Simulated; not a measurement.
An input:

```yaml
crystal:
  lattice:
    - [0.0, 2.4959304148, 2.4959304148]
    - [2.4959304148, 0.0, 2.4959304148]
    - [2.4959304148, 2.4959304148, 0.0]
  atoms:
    - { symbol: Pb, position: [0.0, 0.0, 0.0] }
hamiltonian:
  xc: pbesol
  pseudopotentials:
    kind: paw
    paw:
      Pb: "pseudopotentials/Pb.paw"
basis:
  ecutwfc: 420
  fft_grid_basis: typed
kpoints:
  mp_grid: { grid: [18, 18, 18], shift: [0, 0, 0] }
magnetization:
  spin_polarized: false
scf:
  occupations: { method: fermi_dirac, width: 0.1 }
output:
  stress: true
```

and its output:

```
Warning: the record states the generating functional pbe (its physics header spells it `PBE`), which answers neither for hamiltonian.xc's functional nor for the pbesol family's — results may be inconsistent (PPs are generated against a specific XC)
Engine: dft, aarch64-unknown-linux-gnu
Pseudopotentials: kind: paw
Pseudopotential: Pb, paw, valence charge 14, recommended cutoff 420 eV (normal) 
Functional definition: PBEsol
  exchange = pbesol_x
  correlation = pbesol_c
Crystal: 1 atoms, lattice volume = 31.098 Å³
Basis set: ecut = 420 eV, 609 PW (Γ)
Bands: 11, of which v1, the nominal top of the filled ones, is band 7 counted from 1 (6 counted from 0)
Symmetry: 48 space group operations
Space group: Fm-3m (ITA 225), of the structure as read, at distance tolerance 3.1e-5 Å
k-points: 195 of 5832
Non-local potential: Pb, projectors of the file, l = 0: 2, l = 1: 2, l = 2: 2, l = 3: 2
PAW form: soft (Blöchl's): semilocal exchange-correlation on the pseudo side does not see the compensation charge
PAW frozen core: Pb, regenerated for the run's functional, and the local potential with it (the file was generated under x = pbe(κ = 0.804, μ = 0.2195149727645171), c = pbe(β = 0.06672455060314922))
PAW one-centre angular grid: Pb, 590 points (default); XC on 64 Gauss nodes
Initial density: superposition of atomic densities (neutral atoms: chi_scale 0, normalization atom), corrected by the library's trained network
Initial wavefunctions: pseudopotential atomic-orbital guess
Functional: x = pbesol(κ = 0.804, μ = 0.12345679012345678), c = pbesol(β = 0.046)
SCF iter   1: F=—  HF=-11754.947264 eV  |F-HF|=—  |Δ(HF+E_count)|=         —  Δρ=1.93e-3  dr2=8.48e-4  ethr=1.77e-3  ⟨swp⟩=5.6  Hψ=14069  notcnv=0
SCF iter   2: F=—  HF=-11754.946587 eV  |F-HF|=—  |Δ(HF+E_count)|=   6.78e-4  Δρ=1.11e-3  dr2=3.18e-4  ethr=6.05e-6  ⟨swp⟩=2.4  Hψ=4843  notcnv=0
SCF iter   3: F=—  HF=-11754.946486 eV  |F-HF|=—  |Δ(HF+E_count)|=   1.01e-4  Δρ=4.38e-4  dr2=5.21e-5  ethr=2.27e-6  ⟨swp⟩=2.0  Hψ=3489  notcnv=0
SCF iter   4: F=—  HF=-11754.946462 eV  |F-HF|=—  |Δ(HF+E_count)|=   2.43e-5  Δρ=8.22e-5  dr2=1.71e-6  ethr=3.72e-7  ⟨swp⟩=2.2  Hψ=3431  notcnv=0
iter 5 did not close the SCF: its close was put off for the readings that it lacked (scf_convergence_deferred on its scf_iter line)
SCF iter   5: F=-11754.946461 eV  HF=-11754.946461 eV  |F-HF|=1.87e-9  |Δ(HF+E_count)|=   7.70e-7  Δρ=7.83e-6  dr2=9.12e-9  ethr=1.22e-8  ⟨swp⟩=2.0  Hψ=3441  notcnv=0
SCF iter   6: F=-11754.946461 eV  HF=-11754.946461 eV  |F-HF|=1.15e-9  |Δ(HF+E_count)|=   5.10e-9  Δρ=1.71e-6  dr2=1.09e-9  ethr=6.51e-11  ⟨swp⟩=2.1  Hψ=6827  notcnv=0
SCF 1 converged in 6 iterations: F = -11754.946461 eV  dr2 = 1.09e-9
SCF converged after 6 iterations
Free energy (F): -11754.946461 eV
Harris-Foulkes:  -11754.946461 eV  (|F-HF|=1.15e-9)
Internal energy: -11754.926981 eV  (E = F + TS)
E sigma→0 (E₀):  -11754.936721 eV
Entropy (-TS):   -0.019480 eV (-19.480 meV/atom)
Fermi energy:    10.445144 eV
--- Per-component energies (eV) ---
  E_band       = -43.400677
  E_kinetic    = 288.739642
  E_local      = -1033.630741  (includes V_loc(G=0)·N_el)
  E_nonlocal   = 351.619818
  E_hartree    = 408.845590
  E_xc         = -218.926053
  E_vxc        = -132.627106  (∫ρ·V_xc dr)
  E_paw        = -10255.527932  (= ΣΔE_a)
  E_vpaw       = -335.194839  (= ΣTr[D̂ρ^β])
  E_aug_tail   = 0.000044  (compensation charges beyond the density's cutoff)
  E_ewald      = -1296.109464
  E_core_change = 0.062117  (= ΣΔE_core)
  E_smearing   = -0.019480  (= −TS)
  E_closure    = 0.000000  (closes the sum)
  Σ components = -11754.946461   (vs F -11754.946461, Δ=0.00e0)
--- Stress (GPa, compression-positive) ---
       -1.490056      -0.000000       0.000000
       -0.000000      -1.490056       0.000000
        0.000000       0.000000      -1.490056
  P = ⅓ Tr σ = -1.4901 GPa (-14.901 kbar)
```

Timing: a run of the PBEsol equation of state behind this took 1.7 s (wall time) on 4 threads (processor not recorded). The program was a development build.
